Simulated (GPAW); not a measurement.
CuO:

```xyz
4
Lattice="3.1755 0.0000 0.0000 0.0000 3.1755 0.0000 0.0000 0.0000 4.6495" Properties=species:S:1:pos:R:3 pbc="T T T"
Cu    0.0000    0.0000    0.0000
Cu    1.5877    1.5877    0.0000
O     1.5877    0.0000    1.2414
O     0.0000    1.5877    3.4081
```

The cell was built by a generator and needn't be a form met in nature.

Base run:

| Quantity | Value |
| --- | --- |
| Program | GPAW 26.7.0 |
| Functional | r2SCAN |
| Potentials or basis | GPAW PAW data sets (gpaw-data 1.2.1) |
| Cutoff | 800 eV |
| Basis | pw |
| k mesh | 7 × 7 × 5 |
| Occupations | fermi-dirac, width 0.05 eV |
| Spin | no spin polarisation |

Its results: band gap on the k mesh none (metal or under the smearing width); pressure 12.4 GPa; largest force 1.196 eV/Å.

**Question.** The run is repeated on the same cell with these changes: hubbard terms from none to Cu d U = 5 eV. What comes out?

**Answer.** Band gap on the k mesh none (metal or under the smearing width); pressure 9.9 GPa; largest force 1.204 eV/Å.

Caveats: with this Cu data set, volumes or pressures lay over 1.5 % or 2 GPa off other programs in two to four cells of ten; the PAW data sets were made with another functional, which shifts forces and pressure a little; the run has no spin polarisation; semilocal functionals often make such compounds metallic where correlation or magnetic order opens a gap, which also shifts bond lengths (some runs); U without spin polarisation on a metal has little footing (some runs).

Wall-clock times with 4 atoms in the input: r2SCAN+U single point, 2.7 min; r2SCAN single point, 2.9 min. They ran on one thread of Arm Neoverse V1. The times give a sense of scale, and aren't a controlled comparison. The hosts were shared with other jobs, which can slow a run.
